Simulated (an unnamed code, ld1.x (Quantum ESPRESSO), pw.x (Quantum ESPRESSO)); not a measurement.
**From atom to crystal: ultrasoft potential for phosphorus**

ld1.x (Quantum ESPRESSO) 7.5 input, shortened:

```
&input
   title='P', zed=15., rel=1, dft='PBESOL', iswitch=3,
   config='[Ne] 3s2 3p2'
 /
 &inputp
   pseudotype=3, tm=.true., lloc=-1, rcloc=1.05,
   nlcc=.false.
 /
4
3S  1  0   2.00   0.00  1.50  1.75  0.0
3S  1  0   0.00   0.65  1.50  1.75  0.0
3P  2  1   2.00   0.00  1.00  1.35  0.0
3P  2  1   0.00   1.25  1.00  1.35  0.0
 &test
   configts(1)='3s2 3p2'
 /
```

Crystal test: diamond P in pw.x 7.5, no spin, 9³ k-points, Fermi–Dirac smearing 0.01 Ry, cutoffs 40/600 Ry. The reference is all-electron LAPW (unnamed code) with the same functional, mesh and smearing; V0 and B0 come from Birch–Murnaghan fits to the pressures at five volumes. Errors are pseudo minus all-electron; Δ is the rms difference of the E(V) curves that follow from these fits, minima aligned, over ±6 % about the mean V0. Mesh and smearing are coarse, so the numbers serve the comparison and aren't converged zero-temperature values; the lattice is a test structure that the element need not adopt.

```csv
V (Å³/atom),P all-electron (GPa),P pseudo (GPa)
18.573,2.39,3.49
19.061,1.03,2.05
19.550,-0.20,0.74
20.039,-1.32,-0.45
20.527,-2.35,-1.55
```

All-electron: a0 = 5.380 Å (V0 = 19.47 Å³/atom), B0 = 47.6 GPa.

Pseudopotential: mean pressure error (GPa): +0.95; a0 (Å): 5.415; a0 error (%): +0.65; B0 error (%): +1.0; Δ (meV/atom): 4.0. This is a poor potential for the solid. Atomic configuration tests: test run stopped at test 3 of 7 (negative rho), 1 before it not solved. The logarithmic derivative shows an extra or strongly shifted pseudo pole above the reference energy (p near 0.03 Ry).

Question: At the middle volume, how do free energy and pressure move when the wave cutoff is lowered (ecutrho held at 600 Ry)?

Answer:

```tsv
cutoff (Ry)	shift of F (meV/atom)	shift of P (GPa)
18	+122.0	-0.25
24	+48.6	-0.48
32	+8.6	-0.02
```

The 8 pw.x runs together took about 3.3 min on one core of a shared server CPU.
